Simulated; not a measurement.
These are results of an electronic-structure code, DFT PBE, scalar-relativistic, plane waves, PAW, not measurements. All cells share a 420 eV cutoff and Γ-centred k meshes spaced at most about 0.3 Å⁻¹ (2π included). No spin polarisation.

All energies are static (0 K, no zero-point motion).

Two relaxed structures of Cd₃SeS₂:

A.

Space group P3m1 (No. 156). a = 4.257 Å, b = 4.257 Å, c = 20.824 Å, α = 90.00°, β = 90.00°, γ = 120.00°
| atom | site | symmetry | x | y | z |
| --- | --- | --- | --- | --- | --- |
| Cd | 1c | 3m. | 0.6667 | 0.3333 | 0.0070 |
| Cd | 1c | 3m. | 0.6667 | 0.3333 | 0.3308 |
| Cd | 1c | 3m. | 0.6667 | 0.3333 | 0.6690 |
| Cd | 1a | 3m. | 0.0000 | 0.0000 | 0.1688 |
| Cd | 1a | 3m. | 0.0000 | 0.0000 | 0.4928 |
| Cd | 1a | 3m. | 0.0000 | 0.0000 | 0.8308 |
| Se | 1a | 3m. | 0.0000 | 0.0000 | 0.6217 |
| Se | 1a | 3m. | 0.0000 | 0.0000 | 0.9598 |
| S | 1c | 3m. | 0.6667 | 0.3333 | 0.1303 |
| S | 1c | 3m. | 0.6667 | 0.3333 | 0.4543 |
| S | 1c | 3m. | 0.6667 | 0.3333 | 0.7923 |
| S | 1a | 3m. | 0.0000 | 0.0000 | 0.2923 |

B.

Space group P3m1 (No. 156). a = 4.252 Å, b = 4.252 Å, c = 10.428 Å, α = 90.00°, β = 90.00°, γ = 120.00°
```tsv
atom	site	symmetry	x	y	z
Cd	1a	3m.	0.0000	0.0000	0.9910
Cd	1b	3m.	0.3333	0.6667	0.6666
Cd	1c	3m.	0.6667	0.3333	0.3429
Se	1a	3m.	0.0000	0.0000	0.2479
S	1b	3m.	0.3333	0.6667	0.9130
S	1c	3m.	0.6667	0.3333	0.5887
```

Task: Which is lower in energy, and by how much?

Result: They are level within the accuracy (under 1 meV/atom apart). A has Se and S ordered on wurtzite sites, space group P3m1 (No. 156), 27.2 Å³/atom and a gap of 0.71 eV on its mesh; B has Se and S ordered on zinc blende sites, space group P3m1 (No. 156), 27.2 Å³/atom and a gap of 0.66 eV. Counting S or Se atoms around Cd (for each partner element, those within 1.25 times its shortest distance or 1.15 times the sum of covalent radii, where it is the nearest in units of that sum or under 1.3), A and B both have Cd 4. Both come from invented guesses. The lowest form computed isn't among them: it has Se and S ordered on wurtzite sites, space group Cmc2_1 (No. 36), 27.2 Å³/atom and lies 5 meV/atom below the best shown. Checks on B: no imaginary mode on a 2×2×1 q mesh.

Kohn–Sham gaps at this level usually fall short of measured ones. Cells relaxed within their symmetry can be saddle points. Some structure types and database cells were kept out of the candidates from the start, so a known form may be missing.
